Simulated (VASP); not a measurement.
The system is BaCu.

```
Ba Cu
1.0
     0.00000    2.98757    2.98757
     2.98757    0.00000    2.98757
     2.98757    2.98757    0.00000
Ba Cu
1 1
Direct
  0.00000 0.00000 0.00000
  0.50000 0.50000 0.50000
```

The cell was built by a generator and needn't be a form met in nature.

Base run:

| Quantity | Value |
| --- | --- |
| Program | VASP 6.6.1 |
| Functional | AM05 |
| Potentials or basis | VASP PAW PBE potentials, release 64 (Ba_sv, Cu) |
| Cutoff | 520 eV |
| k mesh | 8 × 8 × 8 |
| Occupations | fermi-dirac, width 0.05 eV |
| Spin | no spin polarisation |

Its results: pressure 9.5 GPa.

Task: After a change of settings the same cell gave: pressure 13.7 GPa. Which change was it?
A. functional from AM05 to RPBE
B. functional from AM05 to SCAN; further incar settings from ALGO = Fast; EDIFF = 1e-07 to ALGO = Normal; EDIFF = 1e-07
C. functional from AM05 to PBE
D. functional from AM05 to TPSS; further incar settings from ALGO = Fast; EDIFF = 1e-07 to ALGO = Normal; EDIFF = 1e-07

Result: A.

RPBE binds less tightly than AM05, so the same cell stands under more pressure.

Caveats: the PAW data sets were made with another functional, which shifts forces and pressure a little.

Run times: 11 timed runs behind this (inputs of 2 atoms) took 75 s to 3.6 min of wall time each (median 90 s), on one MPI rank of Intel Xeon Platinum 8488C (Sapphire Rapids). Among them: RPBE band structure, 79 s; PBE band structure, 81 s; SCAN band structure, 3.5 min; TPSS band structure, 3.6 min. Each time covers all that its run computed. The hosts were shared with other jobs.
